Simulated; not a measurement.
All numbers below come from an electronic-structure code, DFT PBE, scalar-relativistic, plane waves, PAW. All cells share a 420 eV cutoff and Γ-centred k meshes spaced at most about 0.3 Å⁻¹ (about 0.25 or finer for metals, 2π included). Spin is collinear in cells that carry moments; the others ran without spin or lost their moments.

These are static total energies at zero pressure.

Task: Order these relaxed structures of CdCuO₅ by energy, lowest first, with the energy over the lowest of them.
A.
(parallel moments up to 0.6 μB)
```
CELL_PARAMETERS angstrom
5.02533 0.00000 0.00000
0.00000 5.02533 0.00000
0.00000 0.00000 3.49487
ATOMIC_POSITIONS crystal
Cd 0.50000 0.50000 0.50000
Cu 0.00000 0.00000 0.00000
O 0.13387 0.50000 0.00000
O 0.86613 0.50000 0.00000
O 0.50000 0.13387 0.00000
O 0.50000 0.86613 0.00000
O 0.00000 0.00000 0.50000
```

B.
(parallel moments up to 0.2 μB)
```
CELL_PARAMETERS angstrom
1.93531 -6.49850 0.00000
1.93531 6.49850 0.00000
0.00000 0.00000 5.84741
ATOMIC_POSITIONS crystal
Cd 0.50000 0.50000 0.00000
Cu 0.00000 0.00000 0.50000
O 0.00000 0.00000 0.00000
O 0.44385 0.21780 0.50000
O 0.55615 0.78220 0.50000
O 0.78220 0.55615 0.50000
O 0.21780 0.44385 0.50000
```

C.
(no moments)
```
CELL_PARAMETERS angstrom
6.26185 0.00000 0.00000
0.00000 6.26185 0.00000
0.00000 0.00000 3.87757
ATOMIC_POSITIONS crystal
Cd 0.50000 0.50000 0.00000
Cd 0.00000 0.00000 0.00000
Cu 0.00000 0.50000 0.65563
Cu 0.50000 0.00000 0.34437
O 0.22257 0.27743 0.66909
O 0.77743 0.72257 0.66909
O 0.77743 0.27743 0.66909
O 0.22257 0.72257 0.66909
O 0.00000 0.50000 0.14624
O 0.72257 0.77743 0.33092
O 0.72257 0.22257 0.33092
O 0.27743 0.22257 0.33092
O 0.27743 0.77743 0.33092
O 0.50000 0.00000 0.85376
```

D.
(parallel moments up to 0.3 μB)
```
CELL_PARAMETERS angstrom
3.28141 0.00000 0.00000
-1.64070 2.84178 0.00000
0.00000 0.00000 10.36697
ATOMIC_POSITIONS crystal
Cd 0.33333 0.66667 0.02107
Cu 0.00000 0.00000 0.38924
O 0.66667 0.33333 0.13817
O 0.66667 0.33333 0.27792
O 0.33333 0.66667 0.44937
O 0.00000 0.00000 0.76222
O 0.00000 0.00000 0.88901
```

E.
(no moments)
```
CELL_PARAMETERS angstrom
3.11288 0.00000 0.00000
0.00000 3.11288 0.00000
0.00000 0.00000 8.82186
ATOMIC_POSITIONS crystal
Cd 0.00000 0.00000 0.00230
Cu 0.50000 0.50000 0.27538
O 0.50000 0.50000 0.04843
O 0.50000 0.50000 0.47820
O 0.00000 0.00000 0.56113
O 0.00000 0.00000 0.69922
O 0.00000 0.00000 0.26534
```

Result: B (0 meV/atom), C (25 meV/atom), D (47 meV/atom), E (93 meV/atom), A (171 meV/atom). Forms: B Cmmm; C P4/nmm; D P3m1; E P4mm; A P4/mmm. Counting O atoms around Cd and Cu (those within 1.25 times the shortest such distance or 1.15 times the sum of covalent radii, 1.27 where that leaves under three; a plus sign parts nearer from farther groups; the shortest distance is added where it exceeds 1.18 times the sum of covalent radii): B has Cd 2, Cu 4; C has Cd 8+4 from 2.6 Å, Cu 6; D has Cd 6, Cu 3+3; E has Cd 5+1, Cu 1+1+4; A has Cd 8 from 2.5 Å, Cu 2. B holds O–O pairs (shortest 1.31 Å, as in superoxide); C holds O–O pairs (shortest 1.40 Å, as in peroxide); D holds O–O pairs (shortest 1.31 Å, as in superoxide); E holds O–O pairs (shortest 1.22 Å, as in O₂); A holds O–O pairs (shortest 1.35 Å, as in superoxide). All come from invented guesses.

The k mesh leaves some 4 meV/atom of noise in the energy of each metallic cell. Weakly bound directions are ill-defined at this level, which has no dispersion term (Cmmm, P3m1, P4mm), and this can change margins and order among such cells. In such compounds of Cu a zero gap at this level may well be an artefact, since no Hubbard U is applied. In P4mm an odd number of electrons in the primitive cell allows no gap without spin; a larger cell or a magnetic state could open one. A magnetic state wasn't ruled out in cells without spin, among them P4/nmm, P4mm. Another magnetic order may lie lower. Cells relaxed within their symmetry can be saddle points. Some types were kept out of the candidates beforehand, so the set may lack a known form.
